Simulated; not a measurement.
Method: DFT PBE, scalar-relativistic, plane waves, PAW. All cells share a 420 eV cutoff and Γ-centred k meshes spaced at most about 0.3 Å⁻¹ (2π included). No spin polarisation.

Temperature and zero-point effects are left out.

Compare these two cells of SnGe2O3, each relaxed at this level.

A.

```yaml
crystal:
  lattice:
    - [3.71112, 0.00000, 0.00000]
    - [0.00000, 3.71112, 0.00000]
    - [0.00000, 0.00000, 14.22249]
  atoms:
    - { symbol: Sn, position: [0.50000, 0.00000, 0.24753] }
    - { symbol: Sn, position: [0.00000, 0.50000, 0.75247] }
    - { symbol: Ge, position: [0.50000, 0.00000, 0.90947] }
    - { symbol: Ge, position: [0.50000, 0.00000, 0.57042] }
    - { symbol: Ge, position: [0.00000, 0.50000, 0.09053] }
    - { symbol: Ge, position: [0.00000, 0.50000, 0.42958] }
    - { symbol: O, position: [0.00000, 0.00000, 0.83795] }
    - { symbol: O, position: [0.00000, 0.00000, 0.16205] }
    - { symbol: O, position: [0.00000, 0.00000, 0.50000] }
    - { symbol: O, position: [0.50000, 0.50000, 0.83795] }
    - { symbol: O, position: [0.50000, 0.50000, 0.16205] }
    - { symbol: O, position: [0.50000, 0.50000, 0.50000] }
```

B.

```yaml
crystal:
  lattice:
    - [3.71005, 0.00000, 0.00000]
    - [0.00000, 3.71005, 0.00000]
    - [0.00000, 0.00000, 14.21578]
  atoms:
    - { symbol: Sn, position: [0.00000, 0.00000, 0.08407] }
    - { symbol: Sn, position: [0.00000, 0.00000, 0.74426] }
    - { symbol: Ge, position: [0.00000, 0.00000, 0.40742] }
    - { symbol: Ge, position: [0.50000, 0.50000, 0.26571] }
    - { symbol: Ge, position: [0.50000, 0.50000, 0.58706] }
    - { symbol: Ge, position: [0.50000, 0.50000, 0.92758] }
    - { symbol: O, position: [0.00000, 0.50000, 0.99801] }
    - { symbol: O, position: [0.00000, 0.50000, 0.33578] }
    - { symbol: O, position: [0.00000, 0.50000, 0.65816] }
    - { symbol: O, position: [0.50000, 0.00000, 0.99801] }
    - { symbol: O, position: [0.50000, 0.00000, 0.33578] }
    - { symbol: O, position: [0.50000, 0.00000, 0.65816] }
```

Question: Which placement of the atoms is lower in energy, and by how much?

Answer: They are level within the accuracy (under 1 meV/atom apart). The two share one framework of sites and differ in which element sits where. A has space group P4/nmm (No. 129), 16.3 Å³/atom and a gap of 1.13 eV on its mesh; B has space group P4mm (No. 99), 16.3 Å³/atom and a gap of 1.09 eV. Counting O atoms around Ge and Sn (those within 1.25 times the shortest such distance or 1.15 times the sum of covalent radii), A and B both have Sn 4, Ge 4. Both come from invented guesses.

Weakly bound directions are ill-defined at this level, which has no dispersion term (P4/nmm, P4mm), and this can change margins and order among such cells. Kohn–Sham gaps at this level usually fall short of measured ones. Cells relaxed within their symmetry can be saddle points.
